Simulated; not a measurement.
All numbers below come from DFT PBE, scalar-relativistic, plane waves, PAW. All cells share a 420 eV cutoff and Γ-centred k meshes spaced at most about 0.3 Å⁻¹ (about 0.25 or finer for metals, 2π included). Spin is collinear.

All energies are static (0 K, no zero-point motion).

Compare these two cells of RuBrF3, each relaxed at this level.

1. (parallel moments up to 3.0 μB)

```
CELL_PARAMETERS angstrom
4.55566 0.00000 0.00000
0.00000 4.55566 0.00000
0.00000 0.00000 4.55566
ATOMIC_POSITIONS crystal
Ru 0.00000 0.00000 0.00000
Br 0.50000 0.50000 0.50000
F 0.50000 0.50000 0.00000
F 0.00000 0.50000 0.50000
F 0.50000 0.00000 0.50000
```

2. (parallel moments up to 1.8 μB)

```
CELL_PARAMETERS angstrom
4.19109 0.00000 0.00000
0.00000 4.19109 0.00000
0.00000 0.00000 4.19109
ATOMIC_POSITIONS crystal
Ru 0.00000 0.00000 0.00000
Br 0.50000 0.50000 0.50000
F 0.50000 0.00000 0.00000
F 0.00000 0.50000 0.00000
F 0.00000 0.00000 0.50000
```

Question: Which placement of the atoms is lower in energy, and by how much?

Answer: Cell 2 is lower, by 1.11 eV/atom. The two share one framework of sites and differ in which element sits where. Cell 1 has the cubic perovskite type, space group Pm-3m (No. 221), 18.9 Å³/atom and no gap on its mesh; cell 2 has the cubic perovskite type, space group Pm-3m (No. 221), 14.7 Å³/atom and no gap. The shortest distance is 2.28 Å (Br–F) in cell 1 and 2.10 Å (Ru–F) in cell 2. The denser one is the lower, and pressure would at first widen the difference. In cell 1, Ru is surrounded by 12 F at 3.22 Å (long against covalent radii, as for large ions); Br has 6 F at 2.28 Å; F is surrounded by 2 Br at 2.28 Å, 4 Ru at 3.22 Å and 8 F at 3.22 Å. In cell 2, around Ru lie 6 F at 2.10 Å; Br is surrounded by 12 F at 2.96 Å (long against covalent radii, as for large ions); F is surrounded by 2 Ru at 2.10 Å, 4 Br at 2.96 Å and 8 F at 2.96 Å. Both come from invented guesses.

Another magnetic order may lie lower.
